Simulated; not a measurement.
# SiS2: the cell at several levels of theory

One table from this session's results is given with a row withheld; the runs are named, their logs left out.

The runs shown are made with an electronic-structure code. PAW datasets, plane waves, zero pressure. The structure was generated, not taken from experiment, and needn't be the ground state; spin polarisation is off.

**Starting point**

The sheet's in-plane cell has a = 3.189 Å, b = 3.189 Å (γ = 120.0°), and its outermost atoms lie 2.59 Å apart along the normal. Si has 6 S at 2.25 Å; S has 3 Si at 2.25 Å.

Coordinates:

```cif
data_structure
_symmetry_space_group_name_H-M 'P 1'
_symmetry_Int_Tables_number 1
_cell_length_a 3.1889
_cell_length_b 3.1889
_cell_length_c 18.0000
_cell_angle_alpha 90.000
_cell_angle_beta 90.000
_cell_angle_gamma 120.000
_cell_volume 158.52
loop_
_atom_site_label
_atom_site_type_symbol
_atom_site_fract_x
_atom_site_fract_y
_atom_site_fract_z
_atom_site_occupancy
Si1 Si 0.00000 0.00000 0.50000 1
S1 S 0.33333 0.66667 0.57199 1
S2 S 0.66667 0.33333 0.42801 1
```
The sheet repeats along a and b alone.

Set-up of the first run:

File input.yaml:

```yaml
crystal:
  lattice:
    - [3.18891672, 0.0, 0.0]
    - [-1.59445836, 2.7616828901, 0.0]
    - [0.0, 0.0, 18.0]
  atoms:
    - { symbol: Si, position: [0.0, 0.0, 0.5] }
    - { symbol: S, position: [0.3333333333, 0.6666666667, 0.571987674] }
    - { symbol: S, position: [0.6666666667, 0.3333333333, 0.428012326] }
  periodic: [true, true, false]
kpoints:
  mp_grid: { grid: [12, 12, 1] }
hamiltonian:
  xc: pbe
scf:
  occupations: { method: fermi_dirac, width: 0.02 }
relax:
  f_tol: 0.005
  cell: {}
```

Among the steps run: Relaxation with PBE; Relaxation with r2SCAN; Relaxation with PBEsol; Relaxing with LDA; Relaxing with HSE06.

One table of the session follows, with a row left open; its other results are not shown here.

| level | a (Å) | area (Å²/atom) |
| --- | --- | --- |
| PBE | ? | ? |
| r2SCAN | 3.288 | 3.121 |
| PBEsol | 3.265 | 3.077 |
| LDA | 3.244 | 3.038 |
| HSE06 | 3.277 | 3.099 |

Estimate the missing values for PBE.

As computed: a (Å): 3.300; area (Å²/atom): 3.144. In the column «a (Å)» it is the highest.

From the start to the first minimum the area moved by +7.1 %. LDA gives the smallest cell and PBE the largest; they differ by 3.5 % in area, a mean of 1.7 % in length. The meshes differ: PBE 12×12×1, r2SCAN 12×12×1, PBEsol 12×12×1, LDA 12×12×1, HSE06 6×6×1.

Limits of these values: Warnings in the runs' records: band table not solved further, slab cell height set, xc potential rough in thin density.

Wall times with 3 atoms in the input: LDA relaxation, 4.3 s; PBEsol relaxation, 4.6 s; PBE relaxation, 4.9 s; r2SCAN relaxation, 6.3 s; HSE06 relaxation, 36 s. They ran on one NVIDIA H100 GPU, with 2 threads of AMD EPYC 7R13 (Zen 3). This isn't a like-for-like benchmark. The hosts were shared with other jobs. The program was a development build.
